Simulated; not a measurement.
All numbers below come from DFT PBE, scalar-relativistic, plane waves, PAW. Settings: cutoff 420 eV, Γ-centred meshes spaced at most about 0.3 Å⁻¹, and about 0.25 Å⁻¹ or finer for metals (2π included), Gaussian smearing. No spin polarisation.

These are static total energies at zero pressure.

Question: Order these relaxed structures of Be3OsC2 by energy, lowest first, with the energy over the lowest of them.
1. Space group P-6m2 (No. 187), hexagonal, a = 3.804 Å, c = 4.367 Å. Be on its first site is surrounded by 2 Os at 2.18 Å, 3 Be at 2.20 Å and 6 C at 2.31 Å; Be on its second site has 2 Be at 2.18 Å and 3 Os at 2.20 Å; Os has 5 Be at 2.18–2.20 Å and 6 C at 2.63 Å; C is surrounded by 1 C at 1.46 Å and 6 Be at 2.31 Å; 1 more site not described.
2. Space group P6/mmm (No. 191), hexagonal, a = 4.592 Å, c = 5.165 Å. Be has 4 Be at 2.30 Å, 2 Os at 2.30 Å and 4 C at 3.00 Å; Os is surrounded by 2 C at 1.93 Å and 6 Be at 2.30 Å; C is surrounded by 1 C at 1.31 Å, 1 Os at 1.93 Å and 6 Be at 3.00 Å.
3. Space group Cmmm (No. 65), orthorhombic, a = 4.004 Å, b = 8.131 Å, c = 3.023 Å. Around Be on a site of symmetry m2m lie 4 C at 1.86 Å, 4 Be at 2.16–2.22 Å and 3 Os at 2.44–2.58 Å; around Be on a site of symmetry mmm lie 4 Be at 2.22 Å, 4 C at 2.27 Å and 4 Os at 2.51 Å; around Os lie 10 Be at 2.44–2.58 Å, 8 C at 2.72 Å and 2 Os at 3.02 Å; around C lie 4 Be at 1.86 Å, 2 C at 2.00 Å, 2 Be at 2.27 Å and 4 Os at 2.72 Å.

Answer: 2 (0 meV/atom), 3 (321 meV/atom), 1 (791 meV/atom). Counting C atoms around Be and Os (those within 1.25 times the shortest such distance or 1.15 times the sum of covalent radii; the shortest distance is added where it exceeds 1.18 times the sum of covalent radii; a slash parts the counts of unlike sites): cell 2 has Be 4 from 3.0 Å, Os 2; cell 3 has Be 4/4 from 2.3 Å, Os 8 from 2.7 Å; cell 1 has Be 6 from 2.3 Å/6 from 2.6 Å, Os 6 from 2.6 Å. Cell 2 holds C–C pairs (shortest 1.31 Å); cell 1 holds C–C pairs (shortest 1.46 Å) (bonds between like non-metal atoms; other contacts aren't counted). All come from invented guesses. The lowest form computed isn't among them: it has space group P6/mmm (No. 191), 7.6 Å³/atom and lies 185 meV/atom below the best shown. Even the lowest of the cells shown lies +0.69 eV/atom against the elements.

Spin–orbit coupling, which can matter for Os, is left out. Cells relaxed within their symmetry can be saddle points. Some candidate types were left out of the draw beforehand, so a known form may be missing.
